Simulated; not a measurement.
The cell is Ga₂AsP, ordered on the zincblende lattice (Pmn2_1) with 8 atoms a cell; cell and atoms were relaxed with r2SCAN. Space group Pmn2_1 (No. 31), orthorhombic; conventional cell a = 3.932 Å, b = 7.863 Å, c = 5.551 Å, 21.45 Å³ an atom. Around P lie 4 Ga at 2.36–2.38 Å; around Ga lie 3 P at 2.37–2.38 Å and 1 As at 2.45 Å; around As lie 4 Ga at 2.43–2.45 Å; around Ga lie 1 P at 2.36 Å and 3 As at 2.43–2.45 Å.

```cif
data_structure
_symmetry_space_group_name_H-M 'Pmn2_1'
_symmetry_Int_Tables_number 31
_cell_length_a 3.9317
_cell_length_b 7.8625
_cell_length_c 5.5515
_cell_angle_alpha 90.000
_cell_angle_beta 90.000
_cell_angle_gamma 90.000
_cell_volume 171.61
loop_
_atom_site_label
_atom_site_type_symbol
_atom_site_symmetry_multiplicity
_atom_site_Wyckoff_symbol
_atom_site_fract_x
_atom_site_fract_y
_atom_site_fract_z
_atom_site_occupancy
P1 P 2 a 0.00000 0.37893 0.00007 1
Ga1 Ga 2 a 0.50000 0.38152 0.24190 1
As1 As 2 a 0.00000 0.87154 0.99977 1
Ga2 Ga 2 a 0.50000 0.86814 0.25826 1
```

The questions ask for values computed with a PAW code on this geometry. No spin polarisation. The prototype was imposed, so other structures may be more stable.

**Question.** Is there a gap with r2SCAN, and of what kind?

**Answer.** The r2SCAN gap is direct at Γ: 1.58 eV. The lowest empty level at Z lies only 1 meV higher, so the place of the conduction bottom isn't settled.

**Question.** What does PBE give for the gap (6×4×6 mesh)?

**Answer.** With PBE the gap is 1.06 eV and direct, at Γ. The gap differs by -0.52 eV from r2SCAN's.

**Question.** How does the gap change from r2SCAN to PBE0 (4×2×4)?

**Answer.** With PBE0 the gap is 2.64 eV and direct, at Γ. The lowest empty level at Z lies only 26 meV higher, so the place of the conduction bottom isn't settled. The gap differs by +1.06 eV from r2SCAN's.

**Question.** Roughly how does the cost of the PBE0 run (4×2×4) compare with r2SCAN's (6×4×6)?

**Answer.** About 5 times as much (8 core-minutes against 90 core-seconds, on 4 threads of Arm Neoverse V2, on a shared host).

The runs are scalar-relativistic, without spin-orbit coupling.

The meshes of the hybrids are coarse, so their gaps aren't converged to the digits shown.
